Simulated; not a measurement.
GeH4: from a trial structure to a relaxed crystal

Theory: DFT PBE, scalar-relativistic, plane waves, PAW. Cutoff 420 eV, Γ-centred k mesh, Gaussian smearing, no spin polarisation in the final step.

GeH4 was placed on the sites of a reported ScAg4 cell (I4/m, No. 87), with Ge in place of Sc, H in place of Ag, at a guessed volume.

```yaml
crystal:
  lattice:
    - [-2.97155, 2.97155, 1.83907]
    - [2.97155, -2.97155, 1.83907]
    - [2.97155, 2.97155, -1.83907]
  atoms:
    - { symbol: Ge, position: [0.00000, 0.00000, 0.00000] }
    - { symbol: H, position: [0.60000, 0.20000, 0.80000] }
    - { symbol: H, position: [0.80000, 0.60000, 0.40000] }
    - { symbol: H, position: [0.40000, 0.80000, 0.20000] }
    - { symbol: H, position: [0.20000, 0.40000, 0.60000] }
```

Cell and atoms relax at zero pressure; the relaxation can't lower the symmetry of the start. After a coarse first stage the cell is made exact in the group found at 0.06 Å.

The zero of energy is the elements' standard structures at the same level (H₂ as a molecule); no fitted shifts are applied.

**Question.** What does it relax into?

**Answer.** It ends in I4/mmm (No. 139). Conventional cell: a = 4.891 Å, c = 4.006 Å. Ge has 4 H at 2.02 Å; around H lie 1 H at 0.84 Å.

```xyz
5
Lattice="-2.4455 2.4455 2.0031 2.4455 -2.4455 2.0031 2.4455 2.4455 -2.0031" Properties=species:S:1:pos:R:3 pbc="T T T"
Ge    0.0000    0.0000    0.0000
H     0.0000    2.8674    0.0000
H     2.8674    0.0000    0.0000
H     0.0000    2.0237    0.0000
H     2.0237    0.0000    0.0000
```

**Question.** What are its volume, energy, density and gap?

**Answer.** The volume per atom is 9.6 Å³ and the density is 2.7 g/cm³. The energy over the elements is 0.59 eV/atom and the gap on the 12×12×12 mesh is 0 eV (a metal).

The final run used a 12×12×12 mesh on its 5-atom cell and 0.10 eV smearing. For metals, differences of a few meV/atom aren't resolved. Weakly bound directions are ill-defined at this level, which has no dispersion term. A structure relaxed within its symmetry needn't be a true minimum. The steps took of the order of 5 core-minutes in all.